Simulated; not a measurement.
All numbers below come from an electronic-structure code, DFT PBE, scalar-relativistic, plane waves, PAW. All cells share a 420 eV cutoff and Γ-centred k meshes spaced about 0.3 Å⁻¹ or finer (0.25 for metals, 2π included). No spin polarisation.

A search over trial structures of Hf7Cl gave this relaxed cell.

```
CELL_PARAMETERS angstrom
3.21610 0.00000 0.00000
-1.60805 2.78522 0.00000
0.00000 0.00000 19.30391
ATOMIC_POSITIONS crystal
Hf 0.33333 0.66667 0.89138
Hf 0.33333 0.66667 0.10862
Hf 0.33333 0.66667 0.63052
Hf 0.00000 0.00000 0.50000
Hf 0.00000 0.00000 0.23653
Hf 0.33333 0.66667 0.36948
Hf 0.00000 0.00000 0.76347
Cl 0.00000 0.00000 0.00000
```

Q: Is it a true minimum?

A: As far as tested, yes. The phonons at Γ show no imaginary mode. (Phonon run: 12×12×2 k mesh, Gaussian smearing of 0.10 eV.) After random moves of the atoms it relaxes back. Other q points weren't tested. The optical modes at Γ run from 31 to 149 cm⁻¹. Around Hf on a site of symmetry 3m lie 3 Cl at 2.80 Å and 9 Hf at 3.09–3.22 Å; Hf on a second site of symmetry 3m has 12 Hf at 3.13–3.22 Å; Hf on a site of symmetry -6m2 has 12 Hf at 3.13–3.22 Å; Cl is surrounded by 6 Hf at 2.80 Å and 6 Cl at 3.22 Å; 1 more site not described.

These runs have no spin–orbit coupling, which can matter for Hf. The cell is a metal run without spin; a magnetic state may lie lower. Phonons of metals hang on the k mesh and the smearing.

Wall times, where recorded: PBE cell relaxation (8 atoms), 2 min on one thread; PBE phonon run, 6.3 min on 3 threads. They ran on AMD EPYC 9R45 (Zen 5). Launch command of the longer: `dft run input.yaml --threads 3 --pin off --max-ram 7680MiB --backend cpu --events-out ev --progress --plain --runs-dir out`. Each time covers all that its run computed. The hosts were shared, so the times are rough. The program was a development build.
